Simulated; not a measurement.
CoS: the effect of strain

CoS:

```
CELL_PARAMETERS angstrom
3.45552 -0.01728 0.00000
-1.74272 3.00121 0.00000
0.00000 0.00000 3.37242
ATOMIC_POSITIONS crystal
Co 0.00000 0.00000 0.00000
S 0.66667 0.33333 0.50000
```

The cell comes from a database or a generator and needn't be the stable form of this composition.

The cell isn't the ideal one: strained by -1 %.

Alike in all runs:

```yaml
Program: an electronic-structure code
Task: single point
Functional: PBE
Potentials_or_basis: built-in PAW
Cutoff: "420 eV (not typed: the program's choice for these potentials)"
k_mesh: 7 × 7 × 6
Occupations: fermi-dirac, width 0.05 eV
Spin: collinear spin, ferromagnetic start
Starting_moments: "[2.0, 0.0] μB"
```

```tsv
strain	moment (μB)	largest force (eV/Å)
-0.01	2.32	0.09
0.01	2.32	0.09
0.02	?	?
```

**Question.** What does the run with strain 0.02 give?

**Answer.** Moment 2.33 μB; largest force 0.11 eV/Å.

Caveats: a cell with one magnetic atom can't hold antiferromagnetic order, which such compounds often take.

Run times: 3 timed runs behind this (PBE single point; inputs of 2 atoms) took 13 to 16 s of wall time each, on 2 threads of Arm Neoverse V2. The hosts were shared, so the times are rough. The program was a development build.
